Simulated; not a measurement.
# Zn2InGe2 single point

The input, for the program (plane waves, PAW):

```yaml
crystal:
  lattice:
    - [6.741965, 0.000289, -0.000856]
    - [0.000289, 6.740098, 6.8e-05]
    - [-0.000494, 3.9e-05, 3.889192]
  atoms:
    - { symbol: Zn, position: [0.387159, 0.904802, 0.971371] }
    - { symbol: Ge, position: [0.129132, 0.367323, 0.015545] }
    - { symbol: Ge, position: [0.620269, 0.12251, 0.038883] }
    - { symbol: Ge, position: [0.886819, 0.598366, 0.952979] }
    - { symbol: Ge, position: [0.18587, 0.674073, 0.471518] }
    - { symbol: Zn, position: [0.329705, 0.148477, 0.479459] }
    - { symbol: Zn, position: [0.837366, 0.333145, 0.521747] }
    - { symbol: Zn, position: [0.678888, 0.856016, 0.505429] }
    - { symbol: In, position: [0.990225, 0.998146, 0.020666] }
    - { symbol: In, position: [0.471503, 0.500046, 9.0e-05] }
kpoints:
  mp_grid: { grid: [3, 3, 5], shift: [0.0, 0.0, 0.0] }
magnetization:
  spin_polarized: false
scf:
  occupations: { method: fermi_dirac }
  lower_state_search: "off"
  max_iter: 200
hamiltonian:
  pseudopotentials: { kind: paw }
  xc: r2scan
basis:
  ecutwfc: 500
  fft_grid_basis: typed
output:
  forces: true
  stress: true
  eigenvalues: true
  bader: true
  populations: true
  elf: true
  write_potential: true
  volumetric_format: npy
  dos:
    e_range: [-12, 8]
    de: 0.05
    projected: { site_lists: { Ge: [Ge], In: [In], Zn: [Zn] } }
checkpoint:
  read: saved_state
```

The saved state is an earlier solution for the same cell, perhaps on another mesh. 

Parts of the output:

```
Pseudopotentials: kind: paw
Pseudopotential: Zn, paw, valence charge 12, recommended cutoff 500 eV (meta_gga), Zn.paw
Pseudopotential: Ge, paw, valence charge 14, recommended cutoff 500 eV (meta_gga), Ge.paw
Pseudopotential: In, paw, valence charge 13, recommended cutoff 500 eV (meta_gga), In.paw
Functional definition: r2SCAN
  exchange = r2scan_x(k0 = k0, k1 = k1, a1 = a1)
  correlation = r2scan_c
Crystal: 10 atoms, lattice volume = 176.731 Å³
Basis set: ecut = 500 eV, 4495 PW (Γ), exchange–correlation on 200×200×120 points (64 copies of the dense FFT grid, shifted against one another)
Bands: 78, of which v1, the nominal top of the filled ones, is band 65 counted from 1 (64 counted from 0)
Symmetry: 1 space group operations
Space group: P1 (ITA 1), of the structure as read, at distance tolerance 5.6e-5 Å
k-points: 23 of 45 (time reversal used)
Initial density: read from a saved state, or passed on in memory by an earlier SCF of this step, an earlier step, the calling program or the single point that the run made first
Functional: x = r2scan, c = r2scan; τ floored in thin density (d = 2e-4 eV/Å³)
SCF iter   1: F=-41733.3414 eV  Δρ=1.06e-3  dr2=6.29e-4  dr2_τ=1.40e-4
SCF iter   2: F=-41733.3417 eV  Δρ=5.64e-4  dr2=2.14e-4  dr2_τ=1.27e-5
SCF iter   3: F=-41733.3418 eV  Δρ=2.73e-4  dr2=8.19e-5  dr2_τ=2.28e-6
SCF iter   4: F=-41733.3417 eV  Δρ=8.54e-5  dr2=7.68e-6  dr2_τ=2.26e-7
SCF iter   5: F=-41733.3417 eV  Δρ=3.90e-5  dr2=2.14e-6  dr2_τ=3.27e-8
SCF iter   6: F=-41733.3417 eV  Δρ=1.81e-5  dr2=4.55e-7  dr2_τ=7.57e-9
SCF iter   7: F=-41733.3417 eV  Δρ=7.30e-6  dr2=1.44e-7  dr2_τ=1.31e-9
SCF iter   8: F=-41733.3417 eV  Δρ=4.54e-6  dr2=5.59e-8  dr2_τ=3.23e-10
Free energy (F): -41733.3417 eV
Harris-Foulkes:  -41733.3417 eV  (|F-HF|=1.22e-8)
Internal energy: -41733.2500 eV  (E = F + TS)
E sigma→0 (E₀):  -41733.2959 eV
Entropy (-TS):   -0.0917 eV (-9.166 meV/atom)
Fermi energy:    11.6756 eV
--- Stress (GPa, compression-positive) ---
       15.4195       2.6237       0.6692
        2.6237      14.2598       0.4813
        0.6692       0.4813       5.0816
  P = ⅓ Tr σ = 11.5870 GPa (115.870 kbar)
```

Absolute energies hang on the potentials; compare differences alone.

Origin: a cell with a point defect, so it need not be a known compound. Caveats: the k mesh is coarse if the cell is a metal; atoms or cell far from equilibrium.

The run behind this (10 atoms in its input) took 3.7 min of wall time on 2 threads (processor not recorded). The program was a development build.
